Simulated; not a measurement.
A 15-atom cell of Y4Lu2O9 built on the B-type structure (relaxed group Cm) at its r2SCAN geometry, run at 3 levels of theory. Values at 0 K without nuclear motion; no magnetic order is allowed, and the phase may be a hypothetical one.

The PBE+SOC input:
```yaml
crystal:
  lattice:
    - [6.9611773142, -1.7252115233, -0.0120563469]
    - [6.9611773142, 1.7252115233, -0.0120563469]
    - [-1.5306709381, 0.0, 8.4058544464]
  atoms:
    - { symbol: "Y", position: [0.3653299822, 0.3653299822, 0.512887552] }
    - { symbol: "Y", position: [0.6358780003, 0.6358780003, 0.486453543] }
    - { symbol: "Y", position: [0.9669364131, 0.9669364131, 0.1851571378] }
    - { symbol: "Y", position: [0.3084545756, 0.3084545756, 0.8635196747] }
    - { symbol: Lu, position: [0.6907876982, 0.6907876982, 0.136365097] }
    - { symbol: Lu, position: [0.0314837493, 0.0314837493, 0.8157685432] }
    - { symbol: O, position: [0.8741546437, 0.8741546437, 0.7188449289] }
    - { symbol: O, position: [0.1715597397, 0.1715597397, 0.970384483] }
    - { symbol: O, position: [0.2099602509, 0.2099602509, 0.6205778285] }
    - { symbol: O, position: [0.5325797897, 0.5325797897, 0.6636795649] }
    - { symbol: O, position: [0.4726797277, 0.4726797277, 0.3457255869] }
    - { symbol: O, position: [0.4961715823, 0.4961715823, -0.0024888077] }
    - { symbol: O, position: [0.8225208572, 0.8225208572, 0.0326472507] }
    - { symbol: O, position: [0.7932509854, 0.7932509854, 0.372200966] }
    - { symbol: O, position: [0.1282520146, 0.1282520146, 0.2782766512] }
kpoints:
  mp_grid: { grid: [8, 8, 4] }
  band_path:
    path:
      - [0.0, 0.0, 0.0]
      - [-0.265874513, 0.265874513, 0.0]
      - [0.265874513, 0.734125487, 0.0]
      - [0.5, 0.5, 0.0]
      - [0.5, 0.5, -0.5]
      - [0.2611963515, 0.7388036485, -0.5]
      - [-0.2611963515, 0.2611963515, -0.5]
      - [0.0, 0.0, -0.5]
      - [0.0, 0.5, -0.5]
      - [0.4, 0.4, 0.0]
    npoints: 1
hamiltonian:
  xc: pbe
scf:
  occupations: { method: fixed }
  n_extra_bands: 14
magnetization:
  noncollinear: true
  spin_orbit: true
output:
  forces: true
  stress: true
  eigenvalues: true
```

Main results, then, where recorded, the levels near the gap in eV from the Fermi energy (columns number the bands from 0), one row a point of the path (Γ, C, C₂, Y₂, M₂, D, D₂, A, L₂, Y₂–Γ (0.20)):
```
Crystal: 15 atoms, lattice volume = 201.837 Å³
Symmetry: 2 space group operations + 2 with time reversal
Magnetic group: BNS 8.33 (UNI 40)
```
```
Basis set: ecut = 420 eV, 3945 PW (Γ), FFT grids on a1−a2, a2, a3
k-points: 78 of 256 (time reversal used)
SCF 1 converged in 14 iterations: F = -50034.024549 eV  dr2 = 2.42e-8
Free energy (F): -50034.024549 eV
Fermi energy:    10.617876 eV
--- Forces (eV/Å), atoms counted from 1 ---
  atom   1  Y       0.01321      0.00000    -0.02613
  atom   2  Y     -0.01839      0.00000      0.01894
  atom   3  Y       0.01389      0.00000      0.00940
  atom   4  Y     -0.00071      0.00000      0.00997
  atom   5  Lu    -0.02928      0.00000      0.01169
  atom   6  Lu    -0.00332      0.00000      0.00047
  atom   7  O     -0.08422      0.00000    -0.03136
  atom   8  O       0.07007      0.00000    -0.03777
  atom   9  O     -0.01448      0.00000      0.01404
  atom  10  O       0.03325      0.00000    -0.09205
  atom  11  O     -0.01449      0.00000      0.00915
  atom  12  O     -0.04285      0.00000      0.04330
  atom  13  O       0.05198      0.00000    -0.01950
  atom  14  O       0.03998      0.00000      0.04063
  atom  15  O     -0.01469      0.00000      0.04923
--- Stress (GPa, compression-positive) ---
        2.914306       0.000000      -0.046324
        0.000000       2.881340       0.000000
       -0.046324       0.000000       2.913320
  P = ⅓ Tr σ = 2.9030 GPa (29.030 kbar)
```

The PBE+SOC gap is indirect, 3.86 eV (Γ to Y₂), below the direct gap of 4.00 eV at Y₂–Γ (0.20 of the way from Y₂).

r2SCAN. Against the first input these blocks differ (the band path and keys that only write files left aside):
```yaml
hamiltonian:
  xc: r2scan
scf:
  occupations: { method: fixed }
  n_extra_bands: 7
```
(magnetization left out)

```
Basis set: ecut = 500 eV, 5131 PW (Γ), FFT grids on a1−a2, a2, a3
k-points: 78 of 256 (time reversal used)
SCF 1 converged in 10 iterations: F = -50077.753309 eV  dr2 = 2.92e-8
Free energy (F): -50077.753309 eV
Fermi energy:    10.232816 eV
--- Forces (eV/Å), atoms counted from 1 ---
  atom   1  Y     -0.00007      0.00000    -0.00158
  atom   2  Y       0.00094      0.00000    -0.00179
  atom   3  Y     -0.00133      0.00000    -0.00079
  atom   4  Y       0.00018      0.00000      0.00464
  atom   5  Lu      0.00163      0.00000    -0.00219
  atom   6  Lu    -0.00155      0.00000      0.00188
  atom   7  O       0.00103      0.00000    -0.00196
  atom   8  O       0.00051      0.00000    -0.00045
  atom   9  O     -0.00013      0.00000    -0.00096
  atom  10  O     -0.00004      0.00000      0.00061
  atom  11  O     -0.00006      0.00000      0.00020
  atom  12  O     -0.00128      0.00000    -0.00046
  atom  13  O       0.00024      0.00000      0.00026
  atom  14  O     -0.00142      0.00000      0.00069
  atom  15  O       0.00133      0.00000      0.00185
--- Stress (GPa, compression-positive) ---
        0.006231       0.000000       0.002982
        0.000000       0.006551       0.000000
        0.002982       0.000000       0.011101
  P = ⅓ Tr σ = 0.0080 GPa (0.080 kbar)
```
```tsv
band_71	band_72	band_73	band_74	band_75	band_76
-0.233	-0.099	0.000	4.668	5.148	5.375
-0.486	-0.326	-0.167	5.353	5.675	6.009
-0.486	-0.326	-0.167	5.353	5.675	6.009
-0.443	-0.238	-0.178	4.420	5.309	5.535
-0.319	-0.284	-0.061	4.677	5.188	5.666
-0.498	-0.338	-0.258	5.446	5.709	5.951
-0.498	-0.338	-0.258	5.446	5.709	5.951
-0.321	-0.156	-0.041	5.046	5.220	5.326
-0.588	-0.294	-0.244	5.443	5.734	5.920
-0.423	-0.254	-0.145	4.446	5.290	5.525
```

r2SCAN gives an indirect gap of 4.42 eV, from Γ to Y₂; the least direct gap is 4.59 eV at Y₂–Γ (0.20 of the way from Y₂). The mean stress is close to zero (0.01 GPa).

Q: In the first input these blocks are replaced (the band path and keys that only write files left aside):
```yaml
kpoints:
  mp_grid: { grid: [4, 4, 2] }
hamiltonian:
  xc: hse06
scf:
  occupations: { method: fixed }
  n_extra_bands: 7
```
(magnetization left out)
What comes out?

A:
```
Basis set: ecut = 420 eV, 3945 PW (Γ), FFT grids on a1−a2, a2, a3
k-points: 14 of 32 (time reversal used)
SCF 1 stopped early in 3 iterations: F = -49996.848218 eV  dr2 = 7.07e-4
Exchange kernel: α = 0.2500, screened, ω = 0.2079 Å⁻¹, Wigner–Seitz truncation, v(0) = 1033.4852 eV·Å³, q-mesh 4×4×2
SCF 2 stopped early in 8 iterations: F = -50005.690256 eV  dr2 = 5.21e-6
hybrid outer 1: dexx = +8.930e-2 eV, tail = 1.04e-3 eV
SCF 3 converged in 6 iterations: F = -50005.687773 eV  dr2 = 2.24e-9
hybrid outer 2: dexx = +5.927e-6 eV, tail = 2.76e-7 eV, Δε = 5.69e-3 eV, ΔF = 8.31e-3 eV/Å
SCF 4 converged in 2 iterations: F = -50005.687771 eV  dr2 = 1.30e-9
hybrid outer 3: dexx = +4.992e-9 eV, tail = 3.18e-9 eV, Δε = 8.47e-5 eV, ΔF = 2.61e-4 eV/Å
Free energy (F): -50005.687771 eV
Fermi energy:    9.396671 eV
--- Forces (eV/Å), atoms counted from 1 ---
  atom   1  Y     -0.05920      0.00000    -0.05873
  atom   2  Y       0.03720      0.00000      0.06713
  atom   3  Y       0.02190      0.00000      0.03012
  atom   4  Y     -0.04301      0.00000      0.02682
  atom   5  Lu    -0.00645      0.00000      0.00981
  atom   6  Lu    -0.02451      0.00000      0.00906
  atom   7  O     -0.04793      0.00000    -0.02062
  atom   8  O       0.10433      0.00000    -0.03635
  atom   9  O     -0.00248      0.00000    -0.04275
  atom  10  O       0.01600      0.00000    -0.11043
  atom  11  O       0.00527      0.00000    -0.05808
  atom  12  O     -0.05795      0.00000      0.06864
  atom  13  O       0.13358      0.00000    -0.07123
  atom  14  O       0.04916      0.00000      0.14117
  atom  15  O     -0.12589      0.00000      0.04542
--- Stress (GPa, compression-positive) ---
       -0.248674       0.000000      -0.088271
        0.000000      -0.280669       0.000000
       -0.088271       0.000000      -0.270457
  P = ⅓ Tr σ = -0.2666 GPa (-2.666 kbar)
```
```tsv
band_71	band_72	band_73	band_74	band_75	band_76
-0.269	-0.074	0.000	5.778	6.331	6.525
-0.434	-0.383	-0.196	6.564	6.878	7.252
-0.434	-0.383	-0.196	6.564	6.878	7.252
-0.470	-0.282	-0.260	5.552	6.499	6.737
-0.378	-0.303	-0.086	5.840	6.340	6.880
-0.555	-0.383	-0.285	6.650	6.933	7.159
-0.555	-0.383	-0.285	6.650	6.933	7.159
-0.399	-0.128	-0.059	6.213	6.390	6.522
-0.593	-0.326	-0.272	6.641	6.964	7.125
-0.435	-0.326	-0.204	5.579	6.475	6.724
```
HSE06 gives an indirect gap of 5.55 eV, from Γ to Y₂; the least direct gap is 5.78 eV at Γ. The mean stress, -0.3 GPa, is small, and the program warns that its thresholds are loose for a hybrid's stress.

Small level splittings and stresses of the hybrids carry the error of their coarser meshes.

Totals of different functionals, or with and without spin-orbit coupling, can't be compared.

Only the levels marked +SOC include spin-orbit coupling.

The meshes of the hybrids are coarse, so their gaps aren't converged to the digits shown.

Timing: 6 timed runs behind this (inputs of 15 atoms) took 20 s to 3 min of wall time each (median 72 s), on one NVIDIA H100 GPU, with 2 threads of AMD EPYC 7R13 (Zen 3). Of these: r2SCAN single point, 20 s; PBE band structure, 53 s; PBE relaxation, 91 s; HSE06 single point, 2.6 min; r2SCAN relaxation, 3 min. The times give a sense of scale, and aren't a controlled comparison. The hosts were shared, so the times are rough. The program was a development build.
